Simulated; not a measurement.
Theory: DFT PBE, scalar-relativistic, plane waves, PAW. All cells share a 420 eV cutoff and Γ-centred k meshes spaced at most about 0.3 Å⁻¹ (about 0.25 or finer for metals, 2π included). No spin polarisation.

All energies are static (0 K, no zero-point motion).

Two relaxed structures of SiGeTe₂S₂:

A.

```xyz
6
Lattice="4.3311 0.0000 0.0000 0.0000 4.3311 0.0000 0.0000 0.0000 9.2044" Properties=species:S:1:pos:R:3 pbc="T T T"
Si    0.0000    0.0000    0.0000
Ge    0.0000    0.0000    4.6022
Te    2.1655    2.1655    5.9866
Te    2.1655    2.1655    3.2178
S     2.1655    0.0000    0.0000
S     0.0000    2.1655    0.0000
```

B.

```xyz
6
Lattice="4.9602 0.0000 0.0000 0.0000 4.9602 0.0000 0.0000 0.0000 8.6514" Properties=species:S:1:pos:R:3 pbc="T T T"
Si    2.4801    2.4801    4.3257
Ge    0.0000    0.0000    4.3257
Te    0.0000    0.0000    7.3096
Te    0.0000    0.0000    1.3419
S     0.0000    2.4801    4.3257
S     2.4801    0.0000    4.3257
```

**Question.** Which form is favoured at zero pressure, and by what margin per atom?

**Answer.** A is lower, by 36 meV/atom. A has space group P4/mmm (No. 123), 28.8 Å³/atom and no gap on its mesh; B has space group P4/mmm (No. 123), 35.5 Å³/atom and no gap. The shortest distance is 2.17 Å (Si–S) in A and 2.48 Å (Ge–S and Si–S) in B. A and B both hold Te–Te pairs. Even the lower one lies +0.36 eV/atom against the reference forms of the elements (uncorrected), so neither is stable at this level. In A, Si is surrounded by 4 S at 2.17 Å; Ge has 8 Te at 3.36 Å; Te has 1 Te at 2.77 Å and 4 Ge at 3.36 Å; around S lie 2 Si at 2.17 Å. In B, Si is surrounded by 4 S at 2.48 Å; Ge has 4 S at 2.48 Å and 2 Te at 2.98 Å; Te is surrounded by 1 Te at 2.68 Å and 1 Ge at 2.98 Å; S is surrounded by 2 Ge at 2.48 Å and 2 Si at 2.48 Å. Both come from invented guesses. The lowest form computed isn't among them: it has space group I4/mmm (No. 139), 23.2 Å³/atom and lies 0.32 eV/atom below the best shown.

Weakly bound directions are ill-defined at this level, which has no dispersion term (P4/mmm at 28.8 Å³/atom), and this can change margins and order among such cells. Spin–orbit coupling, which can matter for Te, is left out. Cells relaxed within their symmetry can be saddle points. Some types were kept out of the candidates beforehand, so the set may lack a known form.
